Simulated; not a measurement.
Method: DFT PBE, scalar-relativistic, plane waves, PAW. All cells share a 420 eV cutoff and Γ-centred k meshes spaced at most about 0.3 Å⁻¹ (about 0.25 or finer for metals, 2π included). No spin polarisation.

Each guess is relaxed in cell and atoms at zero pressure, on a coarse mesh first where it starts far from rest and then on a converged one. The steps can't lower the symmetry of the start, but it can rise. Energies are static (0 K, no zero-point motion).

Two unrelaxed guesses for Ca₂SiSe₆:

A.

```yaml
crystal:
  lattice:
    - [0.00000, 4.83678, 4.83678]
    - [4.83678, 0.00000, 4.83678]
    - [4.83678, 4.83678, 0.00000]
  atoms:
    - { symbol: Ca, position: [0.75000, 0.75000, 0.75000] }
    - { symbol: Ca, position: [0.25000, 0.25000, 0.25000] }
    - { symbol: Si, position: [0.50000, 0.50000, 0.50000] }
    - { symbol: Se, position: [0.25446, 0.25446, 0.74554] }
    - { symbol: Se, position: [0.74554, 0.74554, 0.25446] }
    - { symbol: Se, position: [0.74554, 0.25446, 0.74554] }
    - { symbol: Se, position: [0.25446, 0.74554, 0.25446] }
    - { symbol: Se, position: [0.74554, 0.25446, 0.25446] }
    - { symbol: Se, position: [0.25446, 0.74554, 0.74554] }
```

B.

```yaml
crystal:
  lattice:
    - [-3.23625, 3.24266, 4.20069]
    - [3.23625, -3.24266, 4.20069]
    - [3.23625, 3.24266, -4.20069]
  atoms:
    - { symbol: Ca, position: [0.88356, 0.00000, 0.88356] }
    - { symbol: Ca, position: [0.11644, 0.00000, 0.11644] }
    - { symbol: Si, position: [0.00000, 0.50000, 0.50000] }
    - { symbol: Se, position: [0.00000, 0.50000, 0.00000] }
    - { symbol: Se, position: [0.50000, 0.50000, 0.50000] }
    - { symbol: Se, position: [0.50000, 0.00000, 0.00000] }
    - { symbol: Se, position: [0.00000, 0.00000, 0.50000] }
    - { symbol: Se, position: [0.29426, 0.00000, 0.29426] }
    - { symbol: Se, position: [0.70574, 0.00000, 0.70574] }
```

Question: Which guess leads to the lower structure, and by how much?

Answer: A ends lower, by 0.52 eV/atom. A: Fm-3m at 25.1 Å³/atom → Fm-3m at 23.9 Å³/atom; B: Immm at 19.6 Å³/atom → Immm at 32.5 Å³/atom. The shortest distance is 2.39 Å (Si–Se) in the end of A and 2.22 Å (Se–Se) in the end of B. The end of B holds Se–Se pairs (shortest 2.22 Å); in the end of A the shortest Se–Se distance is 3.35 Å. End of A. Conventional cell: a = 9.512 Å. Ca is surrounded by 12 Se at 3.36 Å; Si has 6 Se at 2.39 Å; Se has 1 Si at 2.39 Å, 8 Se at 3.35–3.38 Å and 4 Ca at 3.36 Å. End of B. Conventional cell: a = 5.330 Å, b = 8.736 Å, c = 12.558 Å. Ca is surrounded by 4 Se at 2.89 Å, 2 Si at 3.22 Å, 1 Se at 3.37 Å and 1 Ca at 3.60 Å; Si has 4 Ca at 3.22 Å; around Se on a site of symmetry -1 lie 2 Se at 2.67 Å, 2 Ca at 2.89 Å and 2 Se at 3.27 Å; 1 more site not described.

Ends held by symmetry can be saddle points. A magnetic state wasn't ruled out in cells without spin, among them Fm-3m, Immm.
